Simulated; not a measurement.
Cu Kα1 powder pattern (kinematic, no thermal factors).
```
2θ (°)  relative intensity
 15.58                  17
 23.51                   9
 24.80                   7
 28.33                 100
 33.45                   8
 39.64                  45
 41.33                  37
 42.12                   4
 44.42                   7
 46.57                   3
 47.98                   6
 48.09                   1
 48.80                   1
 50.86                  20
 54.10                   5
 54.18                   2
 58.58                   1
 58.60                  14
 65.14                  15
 65.24                   1
 65.65                   1
 67.53                  17
 70.28                   2
 70.35                   2
 70.77                   5
 72.48                   2
 74.22                  14
 75.36                   6
 77.52                   1
 79.09                   1
 80.03                   1
 80.60                   3
 84.93                   3
 85.40                   3
 89.78                   4
```

The pattern is computed from a structure relaxed with the program, DFT PBE, scalar-relativistic, plane waves, PAW, and for the lanthanide a 4f-in-core norm-conserving potential. No spin polarisation. Its elements are Ho, Te.

Task: Give the structure.

Result: Ho$_{2}$Te$_{3}$.
Space group P-3m1 (No. 164). a = 4.366 Å, b = 4.366 Å, c = 11.368 Å, α = 90.00°, β = 90.00°, γ = 120.00°
| atom | site | symmetry | x | y | z |
| --- | --- | --- | --- | --- | --- |
| Ho | 2d | 3m. | 0.3333 | 0.6667 | 0.8240 |
| Te | 1a | -3m. | 0.0000 | 0.0000 | 0.0000 |
| Te | 2d | 3m. | 0.3333 | 0.6667 | 0.3140 |

A pattern alone doesn't exclude other cells with like lines; this is the one computed.

It was reached by relaxing an invented guess, and it needn't be the stable form of this composition. No dispersion correction is applied, so the spacing between layers, chains or molecules is poorly fixed.

The lanthanide is trivalent by construction, without f bands, f moments or other valences.

Wall times with 5 atoms in the input, where recorded: PBE single point, 91 s; PBE cell relaxation, 3.1 min. They ran on one thread of Intel Xeon at 2.7 GHz. Launch command: `dft run input.yaml --threads 1 --pin off --max-ram 2560MiB --backend cpu --events-out ev --progress --plain --runs-dir out`. The times give a sense of scale, and aren't a controlled comparison. The hosts were shared, so the times are rough. The program was a development build.
